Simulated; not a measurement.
SbRu: frozen-core PAW against all-electron methods

```yaml
crystal:
  lattice:
    - [4.09325, 0.00000, 0.00000]
    - [-2.04662, 3.54486, 0.00000]
    - [0.00000, 0.00000, 7.08118]
  atoms:
    - { symbol: Ru, position: [0.33333, 0.66667, 0.00589] }
    - { symbol: Ru, position: [0.66667, 0.33333, 0.50589] }
    - { symbol: Sb, position: [0.33333, 0.66667, 0.37011] }
    - { symbol: Sb, position: [0.66667, 0.33333, 0.87011] }
```

Atoms are numbered in the order listed.

The structure comes from a relaxation in the same program, started in the wurtzite type, and has space group P6_3mc. Whether it is a known phase or the ground state wasn't checked.

Spin–orbit coupling is left out, though it moves levels of the heavy atoms by tenths of an eV or more.

Levels of theory: DFT, PBE, PAW with the program's default frozen-core files, scalar-relativistic; DFT, PBE, all-electron PAW with datasets made for the crystal, scalar-relativistic; DFT, PBE, all-electron LAPW, scalar-relativistic.

For PAW: a Γ-centred 9×9×5 k mesh, Fermi–Dirac smearing of 0.05 eV, cutoff 420 eV, no spin polarisation. The crystal-made all-electron datasets (AE datasets) take a cutoff of 300 eV at this cell. LAPW targets a basis error of 0.5 meV/atom. The runs share mesh, smearing and spin set-up. Plane-wave (PAW) pressures include the program's estimate of the Pulay term.

Stress and pressure are positive in compression.

Spin–orbit coupling is left out, which moves gradients at and beside heavy atoms by some per cent and at worst by a factor of two.

In a metal, gradients converge slowly with the k mesh: the values move by tens of per cent from one mesh to another, at times in sign, so only the comparison on one mesh counts.

Levels count from the Fermi level.

```
                             quantity     PAW  AE datasets    LAPW
                       pressure (GPa)    0.01         0.01    0.01
       highest filled level at L (eV)  -0.398       -0.398  -0.398
         lowest empty level at L (eV)   1.578        1.578   1.578
       highest filled level at A (eV)  -0.906       -0.906  -0.906
         lowest empty level at A (eV)   1.314        1.315   1.315
       highest filled level at Γ (eV)  -0.646       -0.646  -0.646
         lowest empty level at Γ (eV)   3.282        3.281   3.281
field gradient Vzz at Ru1 (10²¹ V/m²)    1.69         1.66       –
```

Run times: 3 timed runs behind this (inputs of 4 atoms) needed 78 s to 4.8 min of wall time each, on one thread (processor not recorded). The program was a development build.
